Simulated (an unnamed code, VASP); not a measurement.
Two plane-wave programs on Fe

```
Fe
1.0
     2.23876    0.00000    0.00000
     0.00000    2.23876    0.00000
     0.00000    0.00000    2.23876
Fe
1
Direct
  0.00000 0.00000 0.00000
```

Alike in both runs: task single point; functional BLYP; k mesh 15 × 15 × 15; occupations fermi-dirac, width 0.1 eV; no spin polarisation.

|  | VASP | unnamed code |
| --- | --- | --- |
| version | VASP 6.6.1 | unnamed code |
| potentials or method | VASP PAW PBE potentials, release 64 (Fe) | plane waves (420 eV) with PAW, scalar-relativistic |
| plane-wave cutoff (eV) | 520 | 420 |
| valence electrons in the cell | 8 | 16 |

```csv
,VASP,unnamed code,unnamed code less VASP
pressure (GPa),17.7,18.2,+0.46
```

With one functional, cell and mesh, what is left measures potentials, basis and numerics. The two sets of potentials don't hold the same shells in valence.

Caveats: so large a pressure means that the cell lies far from this level's equilibrium, or that cutoff or potentials fall short (VASP); the potentials were made for another functional, which shifts forces and pressure (VASP); the run has no spin polarisation. Spin polarisation is off, so any magnetic state and its effect on volume and gap are missing.

Cost of the runs:

- unnamed code: 0.73 s of wall time on 2 threads of an AMD EPYC 9R14 (Zen 4), started by `dft run input.yaml --threads 2 --pin off --max-ram 5120MiB --backend cpu --events-out ev --progress --plain --runs-dir out`.

Each time is that of a single run on a host shared with other jobs, which can slow it. A run may also have computed things that aren't shown. The unnamed code was a development build.
